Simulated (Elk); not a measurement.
# A metal with nuclear charge 37.84 (Rb–Sr)

The nuclei carry fractional charges, and the cell as many electrons: an alchemical model of alloying.

Elk 11.2.3 (with local patches), all-electron APW+lo, PBE, scalar-relativistic bands, R·Kmax = 7.5, lmax = 8, energies extrapolated to zero smearing, Fermi–Dirac smearing of 0.082 eV, spheres of 2.60 bohr, meshes bcc 11×11×11, fcc 11×11×11, hcp 10×10×6; all structures at 57.18 Å³/atom, hcp at c/a = 1.62. For eight real non-magnetic metals such differences agreed with a second LAPW code within 2 meV/atom on the same meshes, but the meshes themselves leave up to 10 meV/atom. N(EF) comes from the interpolated density of states. The volume was set, not relaxed.

```tsv
structure	E − E(bcc, no spin) (meV/atom)	N(EF), interpolated DOS (states/eV/atom)
bcc	0.0	?
fcc	-8.0	?
hcp	-9.2	1.02
```

**Question.** Fill in "N(EF), interpolated DOS (states/eV/atom)" for the row "fcc".

**Answer.** 0.91.

**Question.** Fill in "N(EF), interpolated DOS (states/eV/atom)" for the row "bcc".

**Answer.** 1.00.

Time and hardware: 3 timed runs behind this took 12 to 36 s of wall time each, on one thread of Arm Neoverse V1. Launch command: `OMP_NUM_THREADS=1 elk`. The hosts were shared with other jobs.
